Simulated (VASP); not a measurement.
# GdS (Fm-3m) in VASP: notebook

Runs on GdS. Level: r2SCAN+U. Tasks: single point.

Everything below comes from runs of VASP 6.6.1. Logs are shortened: lines on timing, memory, paths and dates and some standing lists are left out, and cuts for length are marked.

## 1. The structure

It takes space group Fm-3m (No. 225, cubic). Conventional cell: a = 5.613 Å, b = 5.613 Å, c = 5.613 Å, α = 90.00°, β = 90.00°, γ = 90.00°. Gd (site symmetry m-3m) is surrounded by 6 S at 2.81 Å. Around S (site symmetry m-3m) lie 6 Gd at 2.81 Å.

The cell comes from a database or a generator and needn't be the stable form of this composition.

## 2. Single point, r2SCAN+U, collinear spin, random start

The input, INCAR:

```
SYSTEM = GdS
PREC = Accurate
ENCUT = 520
EDIFF = 1E-7
ISMEAR = 0
SIGMA = 0.05
LREAL = .FALSE.
LASPH = .TRUE.
NELM = 120
ALGO = Normal
ISIF = 2
LWAVE = .FALSE.
LCHARG = .FALSE.
ISPIN = 2
MAGMOM = -6.65 0
LORBIT = 11
LMAXMIX = 6
LDAU = .TRUE.
LDAUTYPE = 2
LDAUL = 3 -1
LDAUU = 4 0
LDAUJ = 0 0
LDAUPRINT = 1
METAGGA = R2SCAN
LMIXTAU = .TRUE.
```

The input, KPOINTS:

```
Automatic mesh
0
G
  6 6 6
  0 0 0
```

The input, POSCAR:

```
GdS
1.0
    0.0000000000      2.8064641100      2.8064641100
    2.8064641100      0.0000000000      2.8064641100
    2.8064641100      2.8064641100      0.0000000000
Gd S
1 1
Direct
    0.5000000000      0.5000000000      0.5000000000
    0.0000000000      0.0000000000      0.0000000000
```

Potentials or basis: VASP PAW PBE potentials, release 64 (Gd, S).

Started as:

```sh
$ cat potpaw_PBE.64/Gd/POTCAR potpaw_PBE.64/S/POTCAR > POTCAR
$ mpirun -np 1 vasp_std > vasp.out
```

OUTCAR:

```text
SYSTEM = GdS
   PREC = Accurate
   ENCUT = 520
   EDIFF = 1E-7
   ISMEAR = 0
   LREAL = .FALSE.
   LASPH = .TRUE.
   NELM = 120
   ISIF = 2
   ISPIN = 2
   LORBIT = 11
   METAGGA = R2SCAN

 ion  position               nearest neighbor table
   1  0.500  0.500  0.500-   2 2.81   2 2.81   2 2.81   2 2.81   2 2.81   2 2.81
   2  0.000  0.000  0.000-   1 2.81   1 2.81   1 2.81   1 2.81   1 2.81   1 2.81

  LATTYP: Found a face centered cubic cell.
 ALAT       =     5.6129282200

  Lattice vectors:

 A1 = (   0.0000000000,   2.8064641100,   2.8064641100)
 A2 = (   2.8064641100,   0.0000000000,   2.8064641100)
 A3 = (   2.8064641100,   2.8064641100,   0.0000000000)

Analysis of symmetry for initial positions (statically):
=====================================================================
 Subroutine PRICEL returns:
 Original cell was already a primitive cell.

 Routine SETGRP: Setting up the symmetry group for a
 face centered cubic supercell.

 Subroutine GETGRP returns: Found 48 space group operations
 (whereof 48 operations were pure point group operations)
 out of a pool of 48 trial point group operations.

The static configuration has the point symmetry O_h .

Analysis of symmetry for dynamics (positions and initial velocities):
=====================================================================
 Subroutine PRICEL returns:
 Original cell was already a primitive cell.

 Routine SETGRP: Setting up the symmetry group for a
 face centered cubic supercell.

 Subroutine GETGRP returns: Found 48 space group operations
 (whereof 48 operations were pure point group operations)
 out of a pool of 48 trial point group operations.

The dynamic configuration has the point symmetry O_h .

Analysis of structural, dynamic, and magnetic symmetry:
=====================================================================
 Subroutine PRICEL returns:
 Original cell was already a primitive cell.

 Routine SETGRP: Setting up the symmetry group for a
 face centered cubic supercell.

 Subroutine GETGRP returns: Found 48 space group operations
 (whereof 48 operations were pure point group operations)
 out of a pool of 48 trial point group operations.

The overall configuration has the point symmetry O_h .

 Subroutine INISYM returns: Found 48 space group operations
 (whereof 48 operations are pure point group operations),
 and found     1 'primitive' translations

----------------------------------------------------------------------------------------

                                     Primitive cell

  volume of cell :      44.2088

  direct lattice vectors                    reciprocal lattice vectors
     0.000000000  2.806464110  2.806464110    -0.178160126  0.178160126  0.178160126
     2.806464110  0.000000000  2.806464110     0.178160126 -0.178160126  0.178160126
     2.806464110  2.806464110  0.000000000     0.178160126  0.178160126 -0.178160126

  length of vectors
[... 136 lines left out ...]
 -0.0000 -0.0000 -0.0000  0.0082 -0.0000  0.0000 -0.0000
  0.0000  0.0000 -0.0000 -0.0000  0.0051 -0.0000 -0.0024
 -0.0000 -0.0000 -0.0000  0.0000 -0.0000  0.0033 -0.0000
  0.0000 -0.0000 -0.0000 -0.0000 -0.0024 -0.0000  0.0064

spin component  2

  0.9914 -0.0000  0.0006 -0.0000  0.0000  0.0000  0.0000
 -0.0000  0.9905  0.0000 -0.0000 -0.0000  0.0000  0.0000
  0.0006  0.0000  0.9911  0.0000 -0.0000  0.0000  0.0000
 -0.0000 -0.0000  0.0000  0.9919  0.0000  0.0000 -0.0000
  0.0000 -0.0000 -0.0000  0.0000  0.9911 -0.0000 -0.0006
  0.0000  0.0000  0.0000  0.0000 -0.0000  0.9906  0.0000
  0.0000  0.0000  0.0000 -0.0000 -0.0006  0.0000  0.9914

 occupancies and eigenvectors

  o =  0.0032  v = -0.0000  1.0000 -0.0000  0.0000  0.0000  0.0000  0.0000  0.0000  0.0000  0.0000  0.0000  0.0000  0.0000  0.0000      0.0000  0.0000  0.0000  0.0000  0.0000  0.0000  0.0000  0.0000  0.0000  0.0000  0.0000  0.0000  0.0000  0.0000
  o =  0.0033  v =  0.6124  0.0000 -0.7906  0.0000 -0.0009 -0.0000 -0.0007  0.0000  0.0000  0.0000  0.0000  0.0000  0.0000  0.0000      0.0000  0.0000  0.0000  0.0000  0.0000  0.0000  0.0000  0.0000  0.0000  0.0000  0.0000  0.0000  0.0000  0.0000
  o =  0.0033  v = -0.0007  0.0000  0.0009  0.0000 -0.7906 -0.0000 -0.6124  0.0000  0.0000  0.0000  0.0000  0.0000  0.0000  0.0000      0.0000  0.0000  0.0000  0.0000  0.0000  0.0000  0.0000  0.0000  0.0000  0.0000  0.0000  0.0000  0.0000  0.0000
  o =  0.0033  v = -0.0000  0.0000  0.0000  0.0000  0.0000 -1.0000  0.0000  0.0000  0.0000  0.0000  0.0000  0.0000  0.0000  0.0000      0.0000  0.0000  0.0000  0.0000  0.0000  0.0000  0.0000  0.0000  0.0000  0.0000  0.0000  0.0000  0.0000  0.0000
  o =  0.0082  v = -0.7906  0.0000 -0.6124 -0.0001  0.0021  0.0000 -0.0027  0.0000  0.0000  0.0000  0.0000  0.0000  0.0000  0.0000      0.0000  0.0000  0.0000  0.0000  0.0000  0.0000  0.0000  0.0000  0.0000  0.0000  0.0000  0.0000  0.0000  0.0000
  o =  0.0082  v = -0.0027 -0.0000 -0.0021 -0.0000 -0.6124  0.0000  0.7906  0.0000  0.0000  0.0000  0.0000  0.0000  0.0000  0.0000      0.0000  0.0000  0.0000  0.0000  0.0000  0.0000  0.0000  0.0000  0.0000  0.0000  0.0000  0.0000  0.0000  0.0000
  o =  0.0082  v =  0.0001 -0.0000  0.0001 -1.0000  0.0000 -0.0000 -0.0000  0.0000  0.0000  0.0000  0.0000  0.0000  0.0000  0.0000      0.0000  0.0000  0.0000  0.0000  0.0000  0.0000  0.0000  0.0000  0.0000  0.0000  0.0000  0.0000  0.0000  0.0000
  o =  0.9905  v =  0.0000  0.0000  0.0000  0.0000  0.0000  0.0000  0.0000  0.0000 -1.0000 -0.0000  0.0000  0.0000 -0.0000  0.0000      0.0000  0.0000  0.0000  0.0000  0.0000  0.0000  0.0000  0.0000  0.0000  0.0000  0.0000  0.0000  0.0000  0.0000
  o =  0.9906  v =  0.0000  0.0000  0.0000  0.0000  0.0000  0.0000  0.0000  0.0000 -0.0000  0.0000 -0.0000 -0.7905 -0.0122 -0.6123      0.0000  0.0000  0.0000  0.0000  0.0000  0.0000  0.0000  0.0000  0.0000  0.0000  0.0000  0.0000  0.0000  0.0000
  o =  0.9906  v =  0.0000  0.0000  0.0000  0.0000  0.0000  0.0000  0.0000  0.6124  0.0000 -0.7906  0.0000 -0.0000 -0.0000 -0.0000      0.0000  0.0000  0.0000  0.0000  0.0000  0.0000  0.0000  0.0000  0.0000  0.0000  0.0000  0.0000  0.0000  0.0000
  o =  0.9906  v =  0.0000  0.0000  0.0000  0.0000  0.0000  0.0000  0.0000  0.0000 -0.0000 -0.0000 -0.0000 -0.0096  0.9999 -0.0075      0.0000  0.0000  0.0000  0.0000  0.0000  0.0000  0.0000  0.0000  0.0000  0.0000  0.0000  0.0000  0.0000  0.0000
  o =  0.9919  v =  0.0000  0.0000  0.0000  0.0000  0.0000  0.0000  0.0000  0.0000  0.0000  0.0000  1.0000  0.0005  0.0000 -0.0007      0.0000  0.0000  0.0000  0.0000  0.0000  0.0000  0.0000  0.0000  0.0000  0.0000  0.0000  0.0000  0.0000  0.0000
  o =  0.9919  v =  0.0000  0.0000  0.0000  0.0000  0.0000  0.0000  0.0000 -0.7906  0.0000 -0.6124  0.0000 -0.0000 -0.0000 -0.0000      0.0000  0.0000  0.0000  0.0000  0.0000  0.0000  0.0000  0.0000  0.0000  0.0000  0.0000  0.0000  0.0000  0.0000
  o =  0.9919  v =  0.0000  0.0000  0.0000  0.0000  0.0000  0.0000  0.0000  0.0000 -0.0000 -0.0000 -0.0009  0.6124  0.0000 -0.7906      0.0000  0.0000  0.0000  0.0000  0.0000  0.0000  0.0000  0.0000  0.0000  0.0000  0.0000  0.0000  0.0000  0.0000

 number of electron      24.0000009 magnetization      -7.0833929

 Free energy of the ion-electron system (eV)
  ---------------------------------------------------
  ext. energy  EPLUGINS =         0.00000000
  ---------------------------------------------------
  free energy    TOTEN  =       -53.34907041 eV

  energy without entropy =      -53.34803838  energy(sigma->0) =      -53.34855439

 E-fermi :   6.4947     XC(G=0): -11.2127

 val. band max:        6.2893680770   @ k =   0.1667   0.0000   0.0000
 cond. band min:       6.5002593509   @ k =   0.1667   0.0000   0.0000
 fundamental gap:      0.2108912739
 Fermi energy:         6.4947049714

 spin component 1

 k-point     1 :       0.0000    0.0000    0.0000
  band No.  band energies     occupation
      1     -37.8826      1.00000
      2     -15.6508      1.00000
      3     -15.6508      1.00000
      4     -15.6508      1.00000
      5      -9.3391      1.00000
      6       2.4823      1.00000
[... 328 lines left out ...]
      5      -8.6008      1.00000
      6       0.9926      1.00000
[... 11 lines left out ...]
     18       9.9825      0.00000
     19      10.9886      0.00000
 Fermi energy:         6.4947049714

 spin component 2

 k-point     1 :       0.0000    0.0000    0.0000
  band No.  band energies     occupation
      1     -41.6590      1.00000
      2     -18.2450      1.00000
      3     -18.2450      1.00000
      4     -18.2450      1.00000
      5      -9.3666      1.00000
      6      -2.1459      1.00000
[... 329 lines left out ...]
      6      -2.0759      1.00000
[... 11 lines left out ...]
     18       8.8632      0.00000
     19       9.8251      0.00000

------------------------ aborting loop because EDIFF is reached ----------------------------------------

  FORCE on cell =-STRESS in cart. coord.  units (eV):
  Direction    XX          YY          ZZ          XY          YZ          ZX
  --------------------------------------------------------------------------------------
  -------------------------------------------------------------------------------------
  Total       -0.2687069     -0.2687069     -0.2687069      0.0000000     -0.0000000     -0.0000000
  in kB       -9.7382503     -9.7382503     -9.7382503      0.0000000     -0.0000000     -0.0000000
  external PRESSURE =      -9.7382503 kB  Pullay stress =       0.0000000 kB

 VOLUME and BASIS-vectors are now :
 -----------------------------------------------------------------------------
  energy-cutoff  :      520.00
  volume of cell :       44.21
      direct lattice vectors                 reciprocal lattice vectors
     0.000000000  2.806464110  2.806464110    -0.178160126  0.178160126  0.178160126
     2.806464110  0.000000000  2.806464110     0.178160126 -0.178160126  0.178160126
     2.806464110  2.806464110  0.000000000     0.178160126  0.178160126 -0.178160126

 POSITION                                       TOTAL-FORCE (eV/Angst)
 -----------------------------------------------------------------------------------
      2.80646      2.80646      2.80646         0.000000      0.000000     -0.000000
      0.00000      0.00000      0.00000        -0.000000     -0.000000      0.000000
 -----------------------------------------------------------------------------------
    total drift:                                0.000000     -0.000000      0.000000

  FREE ENERGIE OF THE ION-ELECTRON SYSTEM (eV)
  ---------------------------------------------------
  free  energy   TOTEN  =       -53.3490704060 eV

  energy  without entropy=      -53.3480383802  energy(sigma->0) =      -53.34855439

 total charge

# of ion       s       p       d       f       tot
--------------------------------------------------
    1        2.019   5.640   0.586   6.969  15.214
    2        1.302   2.488   0.000   0.000   3.791
--------------------------------------------------
tot          3.321   8.128   0.586   6.969  19.004

 magnetization (x)

# of ion       s       p       d       f       tot
--------------------------------------------------
    1        0.015   0.139  -0.087  -6.895  -6.828
    2        0.007   0.049   0.000   0.000   0.056
--------------------------------------------------
tot          0.022   0.189  -0.087  -6.895  -6.772
```

It took 6 min on 1 thread of AMD EPYC 7R43 (Zen 3), shared host; peak memory 0.2 GiB.

What came out:

* Free energy: -53.3491 eV
* Pressure: -1.0 GPa
* Band gap on the k mesh: none (metal or under the smearing width)
* Net moment: -7.08 μB per cell
* Site moments: Gd -6.83; S +0.06 μB
* Valence electrons inside the program's atomic spheres: Gd 15.21; S 3.79

Eigenvalues of the final occupation matrices:
| site | spin | trace | eigenvalues |
| --- | --- | --- | --- |
| site 1 f | 1 | 0.04 | 0.00 0.00 0.00 0.00 0.01 0.01 0.01 |
| site 1 f | 2 | 6.94 | 0.99 0.99 0.99 0.99 0.99 0.99 0.99 |

Caveat: the PAW data sets were made with another functional, which shifts forces and pressure a little; spin-orbit coupling is left out, which moves the levels of the heavy elements; a cell with one magnetic atom can't hold antiferromagnetic order, which such compounds often take.

## 3. Single point, r2SCAN+U, collinear spin, ferromagnetic start

The input, INCAR:

```
SYSTEM = GdS
PREC = Accurate
ENCUT = 520
EDIFF = 1E-6
ISMEAR = 0
SIGMA = 0.05
LREAL = .False.
LASPH = .True.
NELM = 150
ALGO = Normal
ISIF = 2
LWAVE = .False.
LCHARG = .False.
ISPIN = 2
MAGMOM = 7 0
LORBIT = 11
NUPDOWN = 2
LMAXMIX = 6
LDAU = .True.
LDAUTYPE = 2
LDAUL = 3 -1
LDAUU = 4 0
LDAUJ = 0 0
LDAUPRINT = 1
METAGGA = R2SCAN
LMIXTAU = .True.
```

The input, KPOINTS:

```
Automatic mesh
0
Gamma
  6 6 6
  0 0 0
```

POSCAR is that of step 2.

Potentials or basis: VASP PAW PBE potentials, release 64 (Gd, S).

Started as:

```sh
$ cat potpaw_PBE.64/Gd/POTCAR potpaw_PBE.64/S/POTCAR > POTCAR
$ mpirun -np 1 vasp_std > vasp.out
```

Wall time 6.6 min (1 thread of AMD EPYC 7R43 (Zen 3), shared host); peak memory 0.19 GiB.

Results (log left out):

```yaml
Free_energy: -44.2862 eV
Pressure: 1.8 GPa
Net_moment: 2.00 μB per cell
Site_moments: Gd +2.25; S -0.02 μB
Valence_electrons_inside_the_program's_atomic_spheres: Gd 15.35; S 3.80
```

Eigenvalues of the final occupation matrices:
```tsv
site	spin	trace	eigenvalues
site 1 f	1	4.88	0.00 0.64 0.64 0.64 0.98 0.98 0.98
site 1 f	2	2.51	0.00 0.00 0.00 0.51 0.51 0.51 0.98
```

Caveat: the moment is held away from its start; the PAW data sets were made with another functional, which shifts forces and pressure a little; spin-orbit coupling is left out, which moves the levels of the heavy elements; the total moment is fixed, so each spin has its own Fermi level; a cell with one magnetic atom can't hold antiferromagnetic order, which such compounds often take. The state reached can hang on the start; a lower one may exist.

[end of part 1 of 2]
